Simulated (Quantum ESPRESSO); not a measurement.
# LiF (Griceite): modes at Γ and the response to a field, part 3 of 4

Aim: the zone-centre modes of LiF (Griceite).

Quantum ESPRESSO 7.5; DFT LDA, scalar-relativistic, plane waves, PseudoDojo norm-conserving pseudopotentials.

So far. Step 6 (Modes with the sum rule): The rule moves no optical mode by more than 0.1 cm⁻¹. Step 7 (The LO-TO splitting (1 0 0)): The field moves one mode, from 343 to 672 cm⁻¹; the others stay.

**9. Linear response at Γ, volume × 0.94**

It starts from a fresh copy of the ground state of step 8.

Contents of ph.in:

```
phonons
&inputph
   prefix = 'x'
   outdir = './tmp'
   fildyn = 's.dyn'
   tr2_ph = 1.0d-18
   epsil = .true.
/
0.000000000000 0.000000000000 0.000000000000
```

On the command line:

```bash
OMP_NUM_THREADS=1 mpirun -n 4 ph.x -nk 4 -in ph.in > ph.out
```

Output:

```text
[banners, grids, parts of the stress and lines that vanish by symmetry left out]
[banner, memory and clock lines left out]
Program PHONON v.7.5

     ./tmp/x.save/

     IMPORTANT: XC functional enforced from input :
     Exchange-correlation= PW
                           (   1   4   0   0   0   0   0)
     Any further DFT definition will be discarded
     Please, verify this is what you really want

     G-vector sticks info

     Reading collected, re-writing distributed wavefunctions in ./tmp/

     Number and degeneracy of irreps per q-point
       N         xq(1)         xq(2)         xq(3)   N irreps
       1   0.000000000   0.000000000   0.000000000       2
        3   3

     Calculation of q =    0.0000000   0.0000000   0.0000000

     phonons

     bravais-lattice index     =            0
     lattice parameter (alat)  =       5.1114  a.u.
     unit-cell volume          =      94.4277 (a.u.)^3
     number of atoms/cell      =            2
     number of atomic types    =            2
     kinetic-energy cut-off    =      92.0000  Ry
     charge density cut-off    =     368.0000  Ry
     convergence threshold     =      1.0E-18
     beta                      =       0.7000
     number of iterations used =            4
     Exchange-correlation= PW
                           (   1   4   0   0   0   0   0)

     celldm(1)=    5.11138  celldm(2)=    0.00000  celldm(3)=    0.00000
     celldm(4)=    0.00000  celldm(5)=    0.00000  celldm(6)=    0.00000

     crystal axes: (cart. coord. in units of alat)
               a(1) = ( -0.7071  0.0000  0.7071 )
               a(2) = (  0.0000  0.7071  0.7071 )
               a(3) = ( -0.7071  0.7071  0.0000 )

     reciprocal axes: (cart. coord. in units 2 pi/alat)
               b(1) = ( -0.7071 -0.7071  0.7071 )
               b(2) = (  0.7071  0.7071  0.7071 )
               b(3) = ( -0.7071  0.7071 -0.7071 )

     Atoms inside the unit cell:

     Cartesian axes

     site n.  atom      mass           positions (alat units)
        1  Li      6.9400   tau(    1) = (    0.00000    0.00000    0.00000  )
        2  F      18.9984   tau(    2) = (   -0.70711    0.70711    0.70711  )

     Computing dynamical matrix for
                    q = (   0.0000000   0.0000000   0.0000000 )

     49 Sym.Ops. (with q -> -q+G )

     G cutoff =  243.5366  (  11191 G-vectors)     FFT grid: ( 32, 32, 32)
     number of k points=    72
                       cart. coord. in units 2pi/alat
        k(    1) = (   0.0000000   0.0000000   0.0000000), wk =   0.0011574
        k(    2) = (  -0.0589256   0.0589256  -0.0589256), wk =   0.0092593
        k(    3) = (  -0.1178511   0.1178511  -0.1178511), wk =   0.0092593
        [... further k-points left out ...]

     PseudoPot. # 1 for Li read from file:
     ./pseudo/Li.upf
     Pseudo is Norm-conserving, Zval =  3.0
     Using radial grid of 1944 points,  4 beta functions with:
                l(1) =   0
                l(2) =   0
                l(3) =   1
                l(4) =   1

     PseudoPot. # 2 for F  read from file:
     ./pseudo/F.upf
     Pseudo is Norm-conserving + core correction, Zval =  7.0
     Using radial grid of  824 points,  5 beta functions with:
                l(1) =   0
                l(2) =   0
                l(3) =   1
                l(4) =   1
                l(5) =   2

     Mode symmetry, O_h (m-3m)  point group:

     Electric field:
     Dielectric constant
     Born effective charges as d Force / d E

     Atomic displacements:
     There are    2 irreducible representations

     Representation     1      3 modes -  To be done

     Representation     2      3 modes -  To be done

     Alpha used in Ewald sum =   2.8000

     Electric Fields Calculation

      iter #   1   av.it.:   5.7
      thresh= 1.000E-02 alpha_mix =  0.700 |ddv_scf|^2 =  1.171E-08

      iter #   2   av.it.:  10.1
      thresh= 1.082E-05 alpha_mix =  0.700 |ddv_scf|^2 =  1.667E-10

      iter #   3   av.it.:  10.0
      thresh= 1.291E-06 alpha_mix =  0.700 |ddv_scf|^2 =  8.316E-12

      iter #   4   av.it.:  10.0
      thresh= 2.884E-07 alpha_mix =  0.700 |ddv_scf|^2 =  1.013E-13

      iter #   5   av.it.:  10.1
      thresh= 3.182E-08 alpha_mix =  0.700 |ddv_scf|^2 =  1.328E-16

      iter #   6   av.it.:  10.2
      thresh= 1.152E-09 alpha_mix =  0.700 |ddv_scf|^2 =  9.783E-20

     End of electric fields calculation

          Dielectric constant in cartesian axis

          (       2.132320821      -0.000000000       0.000000000 )
          (      -0.000000000       2.132320821      -0.000000000 )
          (       0.000000000      -0.000000000       2.132320821 )

          Effective charges (d Force / dE) in cartesian axis without acoustic sum rule applied (asr)

           atom    1  Li    Mean Z*:        1.03500
      Ex  (        1.03500        0.00000       -0.00000 )
      Ey  (        0.00000        1.03500        0.00000 )
      Ez  (       -0.00000        0.00000        1.03500 )
           atom    2  F     Mean Z*:       -1.03497
      Ex  (       -1.03497        0.00000        0.00000 )
      Ey  (        0.00000       -1.03497       -0.00000 )
      Ez  (        0.00000       -0.00000       -1.03497 )

          Effective charges Sum: Mean:        0.00003
              0.00003        0.00000        0.00000
              0.00000        0.00003       -0.00000
              0.00000       -0.00000        0.00003

          Effective charges (d Force / dE) in cartesian axis with asr applied:
           atom    1  Li    Mean Z*:        1.03499
      E*x (        1.03499       -0.00000       -0.00000 )
      E*y (       -0.00000        1.03499        0.00000 )
      E*z (       -0.00000        0.00000        1.03499 )
           atom    2  F     Mean Z*:       -1.03499
      E*x (       -1.03499        0.00000        0.00000 )
      E*y (        0.00000       -1.03499       -0.00000 )
      E*z (        0.00000       -0.00000       -1.03499 )

     Representation #   1 modes #   1   2   3

     Self-consistent Calculation

      iter #   1   av.it.:   6.9
      thresh= 1.000E-02 alpha_mix =  0.700 |ddv_scf|^2 =  2.772E-06

      iter #   2   av.it.:  10.5
      thresh= 1.665E-04 alpha_mix =  0.700 |ddv_scf|^2 =  2.614E-09

      iter #   3   av.it.:  10.6
      thresh= 5.113E-06 alpha_mix =  0.700 |ddv_scf|^2 =  1.903E-10

      iter #   4   av.it.:  10.9
      thresh= 1.379E-06 alpha_mix =  0.700 |ddv_scf|^2 =  1.162E-12

      iter #   5   av.it.:  10.5
      thresh= 1.078E-07 alpha_mix =  0.700 |ddv_scf|^2 =  3.362E-15

      iter #   6   av.it.:  10.5
      thresh= 5.799E-09 alpha_mix =  0.700 |ddv_scf|^2 =  1.047E-17

      iter #   7   av.it.:  10.2
      thresh= 3.236E-10 alpha_mix =  0.700 |ddv_scf|^2 =  3.448E-19

     End of self-consistent calculation

     Convergence has been achieved

     Representation #   2 modes #   4   5   6

     Self-consistent Calculation

      iter #   1   av.it.:   5.1
      thresh= 1.000E-02 alpha_mix =  0.700 |ddv_scf|^2 =  2.918E-07

      iter #   2   av.it.:   9.7
      thresh= 5.402E-05 alpha_mix =  0.700 |ddv_scf|^2 =  9.815E-09

      iter #   3   av.it.:  10.0
      thresh= 9.907E-06 alpha_mix =  0.700 |ddv_scf|^2 =  1.319E-11

      iter #   4   av.it.:  10.3
      thresh= 3.632E-07 alpha_mix =  0.700 |ddv_scf|^2 =  4.298E-13

      iter #   5   av.it.:  10.4
      thresh= 6.556E-08 alpha_mix =  0.700 |ddv_scf|^2 =  2.411E-15

      iter #   6   av.it.:  10.6
      thresh= 4.910E-09 alpha_mix =  0.700 |ddv_scf|^2 =  1.544E-18

      iter #   7   av.it.:  10.4
      thresh= 1.242E-10 alpha_mix =  0.700 |ddv_scf|^2 =  1.207E-19

     End of self-consistent calculation

     Convergence has been achieved

     Number of q in the star =    1
     List of q in the star:
          1   0.000000000   0.000000000   0.000000000

          Dielectric constant in cartesian axis

          (       2.132320821      -0.000000000       0.000000000 )
          (      -0.000000000       2.132320821      -0.000000000 )
          (       0.000000000      -0.000000000       2.132320821 )

          Effective charges (d Force / dE) in cartesian axis without acoustic sum rule applied (asr)

           atom    1  Li    Mean Z*:        1.03500
      Ex  (        1.03500        0.00000       -0.00000 )
      Ey  (        0.00000        1.03500        0.00000 )
      Ez  (       -0.00000        0.00000        1.03500 )
           atom    2  F     Mean Z*:       -1.03497
      Ex  (       -1.03497        0.00000        0.00000 )
      Ey  (        0.00000       -1.03497       -0.00000 )
      Ez  (        0.00000       -0.00000       -1.03497 )

          Effective charges Sum: Mean:        0.00003
              0.00003        0.00000        0.00000
              0.00000        0.00003       -0.00000
              0.00000       -0.00000        0.00003

          Effective charges (d Force / dE) in cartesian axis with asr applied:
           atom    1  Li    Mean Z*:        1.03499
      E*x (        1.03499       -0.00000       -0.00000 )
      E*y (       -0.00000        1.03499        0.00000 )
      E*z (       -0.00000        0.00000        1.03499 )
           atom    2  F     Mean Z*:       -1.03499
      E*x (       -1.03499        0.00000        0.00000 )
      E*y (        0.00000       -1.03499       -0.00000 )
      E*z (        0.00000       -0.00000       -1.03499 )

     Diagonalizing the dynamical matrix

     q = (    0.000000000   0.000000000   0.000000000 )

 **************************************************************************
     freq (    1) =       0.085739 [THz] =       2.859947 [cm-1]
     freq (    2) =       0.085739 [THz] =       2.859947 [cm-1]
     freq (    3) =       0.085739 [THz] =       2.859947 [cm-1]
     freq (    4) =      11.952456 [THz] =     398.691025 [cm-1]
     freq (    5) =      11.952456 [THz] =     398.691025 [cm-1]
     freq (    6) =      11.952456 [THz] =     398.691025 [cm-1]
 **************************************************************************

     Mode symmetry, O_h (m-3m)  point group:

     freq (   1-   3) =          2.9  [cm-1]   --> T_1u G_15  G_4- I
     freq (   4-   6) =        398.7  [cm-1]   --> T_1u G_15  G_4- I
```

The job ended after 20 s (4 MPI ranks of AMD EPYC 9R14 (Zen 4), shared host; 81 s of CPU time).

Read from the output:

```
largest acoustic frequency at the zone centre before the sum rule : 2.86 cm⁻¹
highest optical zone-centre mode (no LO-TO term)                  : 398.7 cm⁻¹
lowest optical zone-centre mode                                   : 398.7 cm⁻¹
mean high-frequency dielectric constant                           : 2.132
largest Born charge in size (third of the trace)                  : 1.035 e
```

Born charge (rows field, columns displacement), before the sum rule (e), principal values of the symmetric part by kind of site:

| atom | atoms with these values | low | middle | high | mean |
| --- | --- | --- | --- | --- | --- |
| Li1 | 1 | 1.03 | 1.03 | 1.03 | 1.03 |
| F2 | 1 | -1.03 | -1.03 | -1.03 | -1.03 |

In full for F2:

```
-1.03  0.00  0.00
 0.00 -1.03  0.00
 0.00  0.00 -1.03
```

High-frequency dielectric tensor:

```
2.13 0.00 0.00
0.00 2.13 0.00
0.00 0.00 2.13
```

The highest optical mode without the LO-TO term lies at 398.7 cm⁻¹.

**10. Ground state, volume × 0.97**

Contents of scf.in:

```
&control
   calculation = 'scf'
   prefix = 'x'
   outdir = './tmp'
   pseudo_dir = './pseudo'
   tprnfor = .true.
   tstress = .true.
/
&system
   ibrav = 0
   nat = 2
   ntyp = 2
   ecutwfc = 92.0
   occupations = 'fixed'
   nbnd = 7
/
&electrons
   conv_thr = 1.0d-12
   mixing_beta = 0.7
   electron_maxstep = 100
/
ATOMIC_SPECIES
 Li      6.9400  Li.upf
 F      18.9984  F.upf
CELL_PARAMETERS angstrom
    -1.932734548    0.000000000    1.932734548
     0.000000000    1.932734548    1.932734548
    -1.932734548    1.932734548    0.000000000
ATOMIC_POSITIONS crystal
 Li     0.000000000   0.000000000   0.000000000
 F      0.500000000   0.500000000   0.500000000
K_POINTS automatic
 12 12 12 0 0 0
```

On the command line:

```bash
OMP_NUM_THREADS=1 mpirun -n 4 pw.x -nk 4 -in scf.in > scf.out
```

Output:

```text
[banners, grids, parts of the stress and lines that vanish by symmetry left out]
[banner, memory and clock lines left out]
Program PWSCF v.7.5

[...]
kinetic-energy cutoff     =      92.0000  Ry
     charge density cutoff     =     368.0000  Ry
     scf convergence threshold =      1.0E-12
[...]
Exchange-correlation= SLA  PW   NOGX NOGC
                           (   1   4   0   0   0   0   0)
[...]
48 Sym. Ops., with inversion, found
[...]
number of k points=    72
[...]
End of self-consistent calculation
[...]
highest occupied, lowest unoccupied level (ev):     1.5636   11.6333
!    total energy              =     -63.66291465 Ry
[...]
convergence has been achieved in  10 iterations
[...]
atom    1 type  1   force =    -0.00000000    0.00000000   -0.00000000
     atom    2 type  2   force =     0.00000000   -0.00000000    0.00000000
     Total force =     0.000000     Total SCF correction =     0.000000
[...]
total   stress  (Ry/bohr**3)                   (kbar)     P=       28.21
[...]
XML data file, charge density, pseudopotentials, collected wavefunctions
```

Run time: 2.8 s. Hardware: 4 MPI ranks; 10 s of CPU time.

Numbers from this step:

* volume per atom: 7.220 Å³
* pressure: 2.821 GPa
* gap on the k-mesh: 10.07 eV

**11. Zone-centre response, volume × 0.97**

It starts from a fresh copy of the ground state of step 10.

ph.in is that of step 9.

On the command line:

```bash
OMP_NUM_THREADS=1 mpirun -n 4 ph.x -nk 4 -in ph.in > ph.out
```

Output:

```text
[banners, grids, parts of the stress and lines that vanish by symmetry left out]
[banner, memory and clock lines left out]
Program PHONON v.7.5

[...]
Exchange-correlation= PW
                           (   1   4   0   0   0   0   0)
[...]
kinetic-energy cut-off    =      92.0000  Ry
     charge density cut-off    =     368.0000  Ry
     convergence threshold     =      1.0E-18
[...]
Exchange-correlation= PW
                           (   1   4   0   0   0   0   0)
[...]
q = (   0.0000000   0.0000000   0.0000000 )
     49 Sym.Ops. (with q -> -q+G )
     G cutoff =  248.6911  (  11575 G-vectors)     FFT grid: ( 32, 32, 32)
     number of k points=    72
[...]
Mode symmetry, O_h (m-3m)  point group:
[...]
Dielectric constant
[...]
End of electric fields calculation
          Dielectric constant in cartesian axis
          (       2.122873014       0.000000000       0.000000000 )
[...]
Ey  (       -0.00000        1.03848        0.00000 )
      Ez  (       -0.00000        0.00000        1.03848 )
           atom    2  F     Mean Z*:       -1.03845
      Ex  (       -1.03845       -0.00000       -0.00000 )
      Ey  (       -0.00000       -1.03845        0.00000 )
      Ez  (       -0.00000        0.00000       -1.03845 )
          Effective charges Sum: Mean:        0.00003
[...]
Effective charges (d Force / dE) in cartesian axis with asr applied:
           atom    1  Li    Mean Z*:        1.03846
[...]
atom    2  F     Mean Z*:       -1.03846
[...]
q = (    0.000000000   0.000000000   0.000000000 )
[...]
freq (    1) =       0.059794 [THz] =       1.994516 [cm-1]
     freq (    2) =       0.059794 [THz] =       1.994516 [cm-1]
     freq (    3) =       0.059794 [THz] =       1.994516 [cm-1]
     freq (    4) =      11.098715 [THz] =     370.213288 [cm-1]
     freq (    5) =      11.098715 [THz] =     370.213288 [cm-1]
     freq (    6) =      11.098715 [THz] =     370.213288 [cm-1]
[...]
Mode symmetry, O_h (m-3m)  point group:
     freq (   1-   3) =          2.0  [cm-1]   --> T_1u G_15  G_4- I
     freq (   4-   6) =        370.2  [cm-1]   --> T_1u G_15  G_4- I
```

Wall time 22 s (4 MPI ranks).

Numbers from this step:

```yaml
largest_acoustic_frequency_at_the_zone_centre_before_the_sum_rule: 1.99 cm⁻¹
highest_optical_zone_centre_mode_no_lo_to_term: 370.2 cm⁻¹
lowest_optical_zone_centre_mode: 370.2 cm⁻¹
mean_high_frequency_dielectric_constant: 2.123
largest_born_charge_in_size_third_of_the_trace: 1.038 e
```

Born charge (rows field, columns displacement), before the sum rule (e), principal values of the symmetric part by kind of site:

| atom | atoms with these values | low | middle | high | mean |
| --- | --- | --- | --- | --- | --- |
| Li1 | 1 | 1.04 | 1.04 | 1.04 | 1.04 |
| F2 | 1 | -1.04 | -1.04 | -1.04 | -1.04 |

In full for F2:

```
-1.04  0.00  0.00
 0.00 -1.04  0.00
 0.00  0.00 -1.04
```

The highest optical mode without the LO-TO term lies at 370.2 cm⁻¹, -28.5 from the run before.

**12. Self-consistent run for the response, volume × 1.03**

Changes to scf.in since step 10:

```diff
@@ -25,5 +25,5 @@
 CELL_PARAMETERS angstrom
-    -1.932734548    0.000000000    1.932734548
-     0.000000000    1.932734548    1.932734548
-    -1.932734548    1.932734548    0.000000000
+    -1.971790213    0.000000000    1.971790213
+     0.000000000    1.971790213    1.971790213
+    -1.971790213    1.971790213    0.000000000
 ATOMIC_POSITIONS crystal
```

On the command line:

```bash
OMP_NUM_THREADS=1 mpirun -n 4 pw.x -nk 4 -in scf.in > scf.out
```

Output:

```text
[banners, grids, parts of the stress and lines that vanish by symmetry left out]
[banner, memory and clock lines left out]
Program PWSCF v.7.5

[...]
kinetic-energy cutoff     =      92.0000  Ry
     charge density cutoff     =     368.0000  Ry
     scf convergence threshold =      1.0E-12
[...]
Exchange-correlation= SLA  PW   NOGX NOGC
                           (   1   4   0   0   0   0   0)
[...]
48 Sym. Ops., with inversion, found
[...]
number of k points=    72
[...]
End of self-consistent calculation
[...]
highest occupied, lowest unoccupied level (ev):     1.0271   10.4866
!    total energy              =     -63.66294490 Ry
[...]
convergence has been achieved in  10 iterations
[...]
atom    1 type  1   force =    -0.00000000   -0.00000000    0.00000000
     atom    2 type  2   force =     0.00000000    0.00000000   -0.00000000
     Total force =     0.000000     Total SCF correction =     0.000000
[...]
total   stress  (Ry/bohr**3)                   (kbar)     P=      -24.27
[...]
XML data file, charge density, pseudopotentials, collected wavefunctions
```

Run time: 3.6 s. Hardware: 4 MPI ranks; 13 s of CPU time.

Read from the output:

```yaml
volume_per_atom: 7.666 Å³
pressure: -2.427 GPa
gap_on_the_k_mesh: 9.459 eV
```

**13. Linear response at Γ, volume × 1.03**

It starts from a fresh copy of the ground state of step 12.

ph.in is that of step 11.

On the command line:

```bash
OMP_NUM_THREADS=1 mpirun -n 4 ph.x -nk 4 -in ph.in > ph.out
```

Output:

```text
[banners, grids, parts of the stress and lines that vanish by symmetry left out]
[banner, memory and clock lines left out]
Program PHONON v.7.5

[...]
Exchange-correlation= PW
                           (   1   4   0   0   0   0   0)
[...]
kinetic-energy cut-off    =      92.0000  Ry
     charge density cut-off    =     368.0000  Ry
     convergence threshold     =      1.0E-18
[...]
Exchange-correlation= PW
                           (   1   4   0   0   0   0   0)
[...]
q = (   0.0000000   0.0000000   0.0000000 )
     49 Sym.Ops. (with q -> -q+G )
     G cutoff =  258.8435  (  12339 G-vectors)     FFT grid: ( 36, 36, 36)
     number of k points=    72
[...]
Mode symmetry, O_h (m-3m)  point group:
[...]
Dielectric constant
[...]
End of electric fields calculation
          Dielectric constant in cartesian axis
          (       2.105069889      -0.000000000       0.000000000 )
[...]
Ey  (        0.00000        1.04501       -0.00000 )
      Ez  (        0.00000       -0.00000        1.04501 )
           atom    2  F     Mean Z*:       -1.04497
      Ex  (       -1.04497       -0.00000       -0.00000 )
      Ey  (       -0.00000       -1.04497       -0.00000 )
      Ez  (       -0.00000        0.00000       -1.04497 )
          Effective charges Sum: Mean:        0.00004
[...]
Effective charges (d Force / dE) in cartesian axis with asr applied:
           atom    1  Li    Mean Z*:        1.04499
[...]
atom    2  F     Mean Z*:       -1.04499
[...]
q = (    0.000000000   0.000000000   0.000000000 )
[...]
freq (    1) =       0.047774 [THz] =       1.593580 [cm-1]
     freq (    2) =       0.047774 [THz] =       1.593580 [cm-1]
     freq (    3) =       0.047774 [THz] =       1.593580 [cm-1]
     freq (    4) =       9.488317 [THz] =     316.496200 [cm-1]
     freq (    5) =       9.488317 [THz] =     316.496200 [cm-1]
     freq (    6) =       9.488317 [THz] =     316.496200 [cm-1]
[...]
Mode symmetry, O_h (m-3m)  point group:
     freq (   1-   3) =          1.6  [cm-1]   --> T_1u G_15  G_4- I
     freq (   4-   6) =        316.5  [cm-1]   --> T_1u G_15  G_4- I
```

The job ended after 30 s (4 MPI ranks; 2 min of CPU time).

Read from the output:

```yaml
miss_of_the_charge_sum_rule: 4.00e-5 e
largest_acoustic_frequency_at_the_zone_centre_before_the_sum_rule: 1.59 cm⁻¹
highest_optical_zone_centre_mode_no_lo_to_term: 316.5 cm⁻¹
lowest_optical_zone_centre_mode: 316.5 cm⁻¹
mean_high_frequency_dielectric_constant: 2.105
largest_born_charge_in_size_third_of_the_trace: 1.045 e
```

Born charge (rows field, columns displacement), before the sum rule (e), principal values of the symmetric part by kind of site:

| atom | atoms with these values | low | middle | high | mean |
| --- | --- | --- | --- | --- | --- |
| Li1 | 1 | 1.04 | 1.04 | 1.04 | 1.04 |
| F2 | 1 | -1.04 | -1.04 | -1.04 | -1.04 |

In full for F2:

```
-1.04  0.00  0.00
 0.00 -1.04  0.00
 0.00  0.00 -1.04
```

The highest optical mode without the LO-TO term lies at 316.5 cm⁻¹, -53.7 from the run before.

(Part 3 of 4 ends here.)

[Host names and launcher messages were left out of these logs when they were recorded.]

[Logs are printed without paths, hosts, clocks, repeated set-up lines and the standing remarks that a program may print on its own settings, such as how far it seeks lower states.]

[Hosts, paths, dates, database ids (printed as entryN), source tags and the programs' standing remarks are cut or masked in the printed files.]
